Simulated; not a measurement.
The calculation used DFT PBE, scalar-relativistic, plane waves, PAW. All cells share a 420 eV cutoff and Γ-centred k meshes spaced about 0.3 Å⁻¹ or finer (0.25 for metals, 2π included). No spin polarisation.

All energies are static (0 K, no zero-point motion).

Two relaxed structures of Be2SeO4:

A.

```xyz
14
Lattice="5.7045 0.0000 0.0000 0.0000 6.3618 0.0000 0.0000 0.0000 4.5737" Properties=species:S:1:pos:R:3 pbc="T T T"
Be    1.6000    4.0764    2.2560
Be    4.1045    4.0764    2.2560
Be    1.2522    2.2854    4.5429
Be    4.4523    2.2854    4.5429
Se    0.0000    4.9642    4.4862
Se    2.8522    1.3976    2.1993
O     4.4057    3.9274    3.9593
O     1.2988    3.9274    3.9593
O     0.0000    4.5785    1.6332
O     0.0000    1.5207    4.2456
O     4.1511    2.4344    1.6724
O     1.5534    2.4344    1.6724
O     2.8522    1.7833    3.9201
O     2.8522    4.8411    1.9587
```

B.

```xyz
7
Lattice="5.0063 -1.4836 0.0000 5.0063 1.4836 0.0000 -0.6400 0.0000 4.7781" Properties=species:S:1:pos:R:3 pbc="T T T"
Be    9.0499    0.0000    3.8653
Be    6.2950    0.0000    4.0096
Se    2.6549    0.0000    1.5691
O     0.5557    0.0000    4.2935
O     8.4057    0.0000    0.1031
O     3.8458    0.0000    2.8915
O     6.6835    0.0000    2.3801
```

Question: Which would you expect to be lower, and how large is the difference?

Answer: A is lower, by 43 meV/atom. A has space group Pmn2_1 (No. 31), 11.9 Å³/atom and a gap of 2.79 eV on its mesh; B has space group Cm (No. 8), 10.1 Å³/atom and a gap of 1.96 eV. Counting O atoms around Be and Se (those within 1.25 times the shortest such distance or 1.15 times the sum of covalent radii; a plus sign parts nearer from farther groups; a slash parts the counts of unlike sites), A has Be 1+3, Se 3 and B has Be 2+2/4, Se 1+2+2. In A, around Be lie 1 O at 1.50 Å and 3 O at 1.74–1.79 Å; Se has 3 O at 1.74–1.76 Å; O on a site of symmetry 1 is surrounded by 2 Be at 1.74 Å and 1 Se at 1.74 Å; 2 more sites not described. In B, Be on its first site has 2 O at 1.58–1.64 Å and 2 O at 1.79 Å; Se is surrounded by 1 O at 1.78 Å, 2 O at 1.95 Å and 2 O at 2.21 Å; around O on its first site lie 1 Be at 1.58 Å and 2 Be at 1.68 Å; 4 more sites not described. Both come from trial cells of a structure search, whose lowest cell (P1, 12.2 Å³/atom) lies 37 meV/atom below the lower of the two.

No dispersion correction is applied, so the spacing and binding between layers, chains or molecules are poorly described (Pmn2_1), and this can change margins and order among such cells. Kohn–Sham gaps at this level usually fall short of measured ones. With atoms moved at random, B (by 7 meV/atom) fell into a lower structure. A had no clear such test and can be a saddle point. Some structure types and database cells were kept out of the candidates from the start, so a known form may be missing.

Cost: 3 of the runs behind this (PBE cell relaxation; inputs of 7 to 14 atoms) took 4.4 to 14 min of wall time each, on one thread of Arm Neoverse N1. Launch command: `dft run input.yaml --threads 1 --pin off --max-ram 2560MiB --backend cpu --events-out ev --progress --plain --runs-dir out`. The hosts were shared with other jobs. The program was a development build.
